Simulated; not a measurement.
# CdAu: from a trial structure to a relaxed crystal

All numbers below come from DFT PBE, scalar-relativistic, plane waves, PAW. Cutoff 420 eV, Γ-centred k mesh, Gaussian smearing, no spin polarisation in the final step.

The start puts CdAu on the NaTl (B32) structure type (Fd-3m, No. 227), with Cd in place of Na, Au in place of Tl, at a guessed volume.

```
Cd Au
1.0
     0.00000    3.40045    3.40045
     3.40045    0.00000    3.40045
     3.40045    3.40045    0.00000
Cd Au
2 2
Direct
  0.50000 0.50000 0.50000
  0.75000 0.75000 0.75000
  0.00000 0.00000 0.00000
  0.25000 0.25000 0.25000
```

Cell and atoms relax at zero pressure; the relaxation can't lower the symmetry of the start.

The zero of energy is the elements' standard structures at the same level; no fitted shifts are applied.

Question: Describe the relaxed structure.

Answer: It keeps Fd-3m (No. 227). The result has the NaTl (B32) structure. Conventional cell: a = 6.772 Å. Cd is coordinated by 4 Au at 2.93 Å, 4 Cd at 2.93 Å and 6 Au at 3.39 Å; around Au lie 4 Au at 2.93 Å, 4 Cd at 2.93 Å and 6 Cd at 3.39 Å.

```cif
data_structure
_symmetry_space_group_name_H-M 'Fd-3m:1'
_symmetry_Int_Tables_number 227
_cell_length_a 6.7716
_cell_length_b 6.7716
_cell_length_c 6.7716
_cell_angle_alpha 90.000
_cell_angle_beta 90.000
_cell_angle_gamma 90.000
_cell_volume 310.51
loop_
_atom_site_label
_atom_site_type_symbol
_atom_site_symmetry_multiplicity
_atom_site_Wyckoff_symbol
_atom_site_fract_x
_atom_site_fract_y
_atom_site_fract_z
_atom_site_occupancy
Cd1 Cd 8 b 0.00000 0.00000 0.50000 1
Au1 Au 8 a 0.50000 0.00000 0.50000 1
```

Question: What are its volume, energy, density and gap?

Answer: The volume per atom is 19.41 Å³, the density is 13.24 g/cm³ and the energy over the elements is -0.12 eV/atom. The gap on the 12×12×12 mesh is 0 eV (a metal).

The final run used a 12×12×12 mesh on its 4-atom cell and 0.10 eV smearing. The k mesh leaves about 4 meV/atom of noise in metals. Spin–orbit coupling is left out. A structure relaxed within its symmetry needn't be a true minimum.

Cost: 2 runs of about 0.96 core-minutes in all, on Arm Neoverse V2 (shared hosts).